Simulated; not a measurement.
The cell is MgCdTe2, ordered on the zincblende lattice (P-4m2) with 4 atoms a cell; cell and atoms were relaxed with r2SCAN. The symmetry is P-4m2 (No. 115, tetragonal); a = 4.613 Å, c = 6.486 Å in the conventional setting, 34.50 Å³ an atom. Mg is surrounded by 4 Te at 2.80 Å; Te is surrounded by 2 Mg at 2.80 Å and 2 Cd at 2.84 Å; Cd is surrounded by 4 Te at 2.84 Å.

```cif
data_structure
_symmetry_space_group_name_H-M 'P-4m2'
_symmetry_Int_Tables_number 115
_cell_length_a 4.6129
_cell_length_b 4.6129
_cell_length_c 6.4858
_cell_angle_alpha 90.000
_cell_angle_beta 90.000
_cell_angle_gamma 90.000
_cell_volume 138.01
loop_
_atom_site_label
_atom_site_type_symbol
_atom_site_symmetry_multiplicity
_atom_site_Wyckoff_symbol
_atom_site_fract_x
_atom_site_fract_y
_atom_site_fract_z
_atom_site_occupancy
Mg1 Mg 1 a 0.00000 0.00000 0.00000 1
Te1 Te 2 g 0.00000 0.50000 0.24430 1
Cd1 Cd 1 c 0.50000 0.50000 0.50000 1
```

3 runs of the program on this cell differ in the functional (and in the settings that go with it). Levels are in eV from each run's valence top; v1 is the last filled band, c1 the first empty one.

Run A, mean stress +0.1 GPa (compression positive):
```
point     v2     v1    c1    c2
    Γ   0.00   0.00  2.31  3.52
    X  -0.81  -0.54  4.35  4.80
    M  -1.57  -1.53  3.32  3.46
    Z  -0.73  -0.73  4.06  4.40
```

Run B, mean stress 0.0 GPa (compression positive):
```
point     v2     v1    c1    c2
    Γ   0.00   0.00  2.00  3.15
    X  -0.76  -0.51  3.88  4.48
    M  -1.48  -1.45  2.88  3.10
    Z  -0.69  -0.69  3.56  4.04
```

Run C, mean stress 0.0 GPa (compression positive):
```
point     v2     v1    c1    c2
    Γ   0.00   0.00  2.94  4.17
    X  -0.83  -0.55  5.04  5.48
    M  -1.60  -1.56  3.99  4.11
    Z  -0.75  -0.75  4.74  5.06
```

**Question.** Match the runs to r2SCAN, HSE06, PBE0.

**Answer.** A is HSE06, B is r2SCAN, C is PBE0. In order of the gap: r2SCAN 2.00, HSE06 2.31, PBE0 2.94 eV.

These are computed values for a spin-unpolarised cell that may be hypothetical; none is a measurement.

Spin-orbit coupling is left out, which matters wherever the heavy atoms make up the band edges.

The stress of a hybrid is loosely converged in these runs.

The meshes of the hybrids are coarse, so their gaps aren't converged to the digits shown.

Wall time of the runs with 4 atoms in the input: PBE band structure, 7.6 s; r2SCAN single point, 8.5 s; PBE relaxation, 16 s; r2SCAN relaxation, 34 s; PBE0 single point, 94 s; HSE06 single point, 1.7 min. They ran on 2 threads (processor not recorded). Launch command: `dft run input.yaml --threads 2 --pin off --max-ram 2211MiB --backend cpu --events-out ev --progress --plain --runs-dir out`. The times give a sense of scale, and aren't a controlled comparison. The program was a development build.
